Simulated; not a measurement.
**A sheet of MoTeS under strain**

A free-standing layer, 3 atoms in a cell of 3.278 × 3.278 Å at 120° (1T type), 3.50 Å between its outer nuclei, built from a prototype, its stability not tested in these runs. The program: PBE+D3(BJ), PAW, 420 eV, 12×12×1 mesh. It is strained by x per cent equally along both axes, atoms relaxed; y is the tensile stress along x per length. The small cell can't ripple, as a free sheet would under compression.

| x (%) | y (N/m) |
| --- | --- |
| -4.0 | -6.24 |
| -2.0 | -2.70 |
| 0.0 | -0.01 |
| 2.0 | 1.97 |
| 4.0 | ? |
| 7.0 | 4.34 |

Fit y = c1 x + c2 x² to the other rows, give the stiffness, and predict the missing row.

Least squares on the rows shown. y = 1.209 x − 0.08461 x². The stiffness C11 + C12 is 100 c1 = 121 N/m. With a term in x³ added, the coefficient of x becomes 1.159, 4 % less, which shows how far this figure hangs on the form. At x = 4.0 the fit asked for gives 3.48 N/m. The run gave 3.34 N/m, so the fit is 0.14 N/m too high, 1.3 % of the span of the series, against an rms of 0.06 N/m on the fitted rows. With a term in x³ added, a fit to the same known rows predicts 3.30 N/m, so most of the miss is curvature that the known rows already hold.

Wall time of the runs with 3 atoms in the input, where recorded: PBE+D3(BJ) cell relaxation, 12 s; PBE+D3(BJ) relaxation (5 runs), 13 to 18 s each. They ran on 2 threads (processor not recorded). This isn't a like-for-like benchmark. The program was a development build.
